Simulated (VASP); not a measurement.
Set up this calculation in VASP 6.6.1, as the native input.

* Task: relaxation of cell and atoms
* Functional: PBE
* Potentials or basis: VASP PAW PBE potentials, release 64 (Zn)
* Cutoff: 700 eV
* k mesh: 20 × 20 × 8
* Occupations: methfessel-paxton, width 0.1 eV
* Spin: no spin polarisation
* Dipole correction: no
* Further INCAR settings: ALGO = Normal; EDIFF = 1e-07; IBRION = 2; EDIFFG = -0.01; NSW = 90; ISIF = 3

The structure of Zn (an interface model) lies in POSCAR:

```
Zn
1.0
    2.6862855300      0.0000000000      0.0000000000
   -1.3431427700      2.3263915500      0.0000000000
    0.0000000000      0.0000000000      9.8428782800
Zn
4
Direct
    0.0000000000      0.0000000000      0.0000000000
    0.3333330000      0.6666670000      0.2500000000
    0.6666670000      0.3333330000      0.5000000000
    0.3333330000      0.6666670000      0.7500000000
```

The cell was built by a generator and needn't be a form met in nature.

The input as run:

INCAR

```
SYSTEM = Zn
PREC = Accurate
ENCUT = 700
EDIFF = 1E-7
ISMEAR = 1
SIGMA = 0.1
LREAL = .False.
LASPH = .True.
NELM = 120
ALGO = Normal
ISIF = 3
LWAVE = .False.
LCHARG = .False.
GGA = PE
IBRION = 2
NSW = 90
EDIFFG = -0.01
LATTICE_CONSTRAINTS = .FALSE. .FALSE. .TRUE.
KPAR = 2
```

KPOINTS

```
Automatic mesh
0
Gamma
  20 20 8
  0 0 0
```

Potentials or basis: VASP PAW PBE potentials, release 64 (Zn).

Launch:

```bash
$ cat potpaw_PBE.64/Zn/POTCAR > POTCAR
$ mpirun -np 2 vasp_std > vasp.out
```

Results of the run:

- Pressure after relaxing: -0.8 GPa
- Band gap on the k mesh: none (metal or under the smearing width)

Caveat: the relaxation stopped at its first step, so nothing moved.

Wall time 2 min on 2 MPI ranks on Intel(R) Xeon(R) 6975P-C (Granite Rapids) (shared host), peak memory 0.52 GiB a rank.
